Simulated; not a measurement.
Level of theory: DFT PBE, scalar-relativistic, plane waves, PAW. Settings: cutoff 420 eV, Γ-centred meshes spaced at most about 0.3 Å⁻¹, and about 0.25 Å⁻¹ or finer for metals (2π included), Gaussian smearing. Spin is collinear in cells that carry moments; the others ran without spin or lost their moments.

All energies are static (0 K, no zero-point motion).

Question: Order these relaxed structures of Ti3Te2Se by energy, lowest first, with the energy over the lowest of them.
A. (no moments) Space group P4mm (No. 99), tetragonal, a = 3.497 Å, c = 10.477 Å. Ti on its first site is surrounded by 5 Te at 2.80–2.88 Å, 4 Ti at 2.91 Å, 1 Ti at 3.27 Å and 4 Ti at 3.50 Å; around Ti on its second site lie 4 Se at 2.75 Å, 4 Te at 3.16 Å, 1 Ti at 3.27 Å and 4 Ti at 3.50 Å; around Te on its first site lie 5 Ti at 2.81–2.88 Å; Se has 4 Ti at 2.75 Å and 1 Te at 3.18 Å; 2 more sites not described.
B. (parallel moments up to 0.6 μB) Space group P-3m1 (No. 164), trigonal, a = 3.895 Å, c = 9.822 Å. Around Ti on a site of symmetry 3m lie 3 Se at 2.52 Å, 3 Te at 3.00 Å and 3 Ti at 3.20 Å; Ti on a site of symmetry -3m is surrounded by 6 Te at 2.87 Å; Te is surrounded by 6 Ti at 2.87–3.00 Å; around Se lie 6 Ti at 2.52 Å.

Answer: A (0 meV/atom), B (37 meV/atom). Counting Se or Te atoms around Ti (for each partner element, those within 1.25 times its shortest distance or 1.15 times the sum of covalent radii, where it is the nearest in units of that sum or under 1.3; a slash parts the counts of unlike sites): A has Ti 5/8; B has Ti 6. Both come from invented guesses.

Weakly bound directions are ill-defined at this level, which has no dispersion term (P4mm), and this can change margins and order among such cells. Spin–orbit coupling, which can matter for Te, is left out. Another magnetic order may lie lower. Cells relaxed within their symmetry can be saddle points. Some candidate types were left out of the draw beforehand, so a known form may be missing.
